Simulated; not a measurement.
A crystal relaxed with r2SCAN has space group Cm (No. 8) and a = 13.922 Å, b = 3.450 Å, c = 8.544 Å, β = 100.4°.

```
atom  site       x       y       z
  Xx    2a  0.1347  0.5000  0.4871
  Xx    2a  0.3641  0.0000  0.5135
  Xx    2a  0.0331  0.0000  0.8148
  Xx    2a  0.1915  0.5000  0.1365
  Lu    2a  0.3092  0.0000  0.8636
  Lu    2a  0.4685  0.5000  0.1842
   O    2a  0.1258  0.0000  0.2812
   O    2a  0.3284  0.5000  0.0296
   O    2a  0.2900  0.5000  0.3794
   O    2a  0.4674  0.0000  0.3363
   O    2a  0.0273  0.5000  0.6543
   O    2a  0.0038  0.5000  0.0025
   O    2a  0.1775  0.0000  0.9674
   O    2a  0.2067  0.0000  0.6278
   O    2a  0.3717  0.5000  0.7217
```

With r2SCAN the valence top lies at Γ and the conduction bottom at Y₂, 4.42 eV higher; the smallest vertical gap, at Y₂–Γ (0.20 of the way from Y₂), is 4.59 eV. The HSE06 gap is indirect, 5.55 eV (Γ to Y₂), below the direct gap of 5.78 eV at Γ. Meshes: r2SCAN 8×8×4, HSE06 4×4×2. r2SCAN's ε∞ is 4.0, 4.1 and 4.1 along x, y and z.

Problem. Which element is Xx?
A. Sc
B. La
C. Y

Solution. C. Xx is Y: a 15-atom cell of Y4Lu2O9 built on the B-type structure (relaxed group Cm). Y has 7 O at 2.23–2.50 Å; Y has 7 O at 2.22–2.55 Å; Y has 6 O at 2.19–2.44 Å; Y has 7 O at 2.24–2.66 Å; Lu has 7 O at 2.18–2.75 Å; Lu has 6 O at 2.15–2.43 Å; O has 1 Lu at 2.20 Å and 4 Y at 2.40–2.45 Å; O has 3 Lu at 2.15–2.22 Å and 1 Y at 2.26 Å (further sites aren't listed).

All values are calculated for a non-magnetic cell, which may be hypothetical.

The runs are scalar-relativistic, without spin-orbit coupling.

The meshes of the hybrids are coarse, so their gaps aren't converged to the digits shown.

For a response run the program warns that the ground state's bands aren't all converged, so ε∞ carries an extra error.

Run times: 7 timed runs behind this (inputs of 15 atoms) needed 20 s to 6 min of wall time each (median 2 min), on one NVIDIA H100 GPU, with 2 threads of AMD EPYC 7R13 (Zen 3). For example: r2SCAN single point, 20 s; HSE06 single point, 2.6 min; r2SCAN relaxation, 3 min. Each time covers all that its run computed. The hosts were shared, so the times are rough. The program was a development build.
